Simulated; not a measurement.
**A sheet of HfIBr under strain**

A free-standing layer, 3 atoms in a cell of 3.539 × 3.539 Å at 120° (1T type), 3.95 Å between its outer nuclei, built from a prototype, its stability not tested in these runs. The program: PBE+D3(BJ), PAW, 420 eV, 15×15×1 mesh. It is strained by x per cent equally along both axes, atoms relaxed; y is the tensile stress along x per length. The small cell can't ripple, as a free sheet would under compression.

```tsv
x (%)	y (N/m)	vacuum level over E_F (eV)
-4.0	-5.02	3.76
-2.0	?	?
0.0	0.00	3.66
2.0	1.67	3.60
4.0	2.87	3.53
7.0	3.95	3.41
```

Q: Fit y = c1 x + c2 x² to the other rows, give the stiffness, and predict the missing row.

A: Least squares on the rows shown. y = 0.9939 x − 0.06249 x². The stiffness C11 + C12 is 100 c1 = 99 N/m. At x = -2.0 the fit asked for gives -2.24 N/m. The run gave -2.19 N/m, so the fit is 0.05 N/m too low, within the rms miss on the fitted rows (0.07 N/m).

In the withheld run the vacuum level lies 3.71 eV over E_F. Spin–orbit coupling is left out, which can shift energies with elements as heavy as these.

Wall-clock times with 3 atoms in the input, where recorded: PBE+D3(BJ) relaxation (5 runs), 87 s to 2.2 min each; PBE+D3(BJ) cell relaxation, 1.9 min. They ran on one thread (processor not recorded). Each time covers all that its run computed. The program was a development build.
